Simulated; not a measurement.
## Y2Al (C2/m)

All numbers below come from DFT PBE, scalar-relativistic, plane waves, PAW.

Cutoff 420 eV; k points 8×8×8 on the computed 6-atom cell (Γ-centred); Gaussian smearing, width 0.10 eV; no spin polarisation.

The structure is relaxed at this level of theory with its symmetry kept, and needn't be the ground state of this composition.

Space group C2/m (No. 12), monoclinic, a = 10.242 Å, b = 6.424 Å, c = 7.213 Å, β = 134.6°. Y on its first site has 4 Al at 3.12–3.16 Å, 5 Y at 3.54–3.66 Å and 6 Y at 3.92–4.08 Å; Y on its second site has 4 Al at 3.12–3.16 Å, 5 Y at 3.53–3.66 Å and 6 Y at 3.92–4.08 Å; Al has 1 Al at 2.78 Å, 8 Y at 3.12–3.16 Å and 1 Al at 3.64 Å.

| Property | Result |
| --- | --- |
| Volume per atom | 28.15 Å³ |
| Formation energy from the elements' standard states (uncorrected) | -0.244 eV/atom |
| Kohn–Sham band gap | none (metal) |
| Density of states at the Fermi level | 8.8 states/eV per cell |
| Orbital (Löwdin) character within 0.5 eV of the Fermi level | Y 4d 76 %, Al 3p 15 % |
| Bader charge by site (e) | Y (2 in the cell) 0.96, Y (2 in the cell) 0.96, Al (2 in the cell) -1.92 |

Spin polarisation was left out, and a magnetic state may lie lower.

The cell was found from a structure generator's guess, not taken from experiment. Löwdin shares on free-atom orbitals overweight diffuse shells.

Wall time of the runs with 6 atoms in the input, where recorded: PBE cell relaxation, 17 s; PBE single point, 38 s. They ran on 4 threads of Arm Neoverse V2. Launch command: `dft run input.yaml --threads 4 --pin off --max-ram 8192MiB --backend cpu --events-out ev --progress --plain --runs-dir out`. This isn't a like-for-like benchmark. The hosts were shared, so the times are rough. The program was a development build.
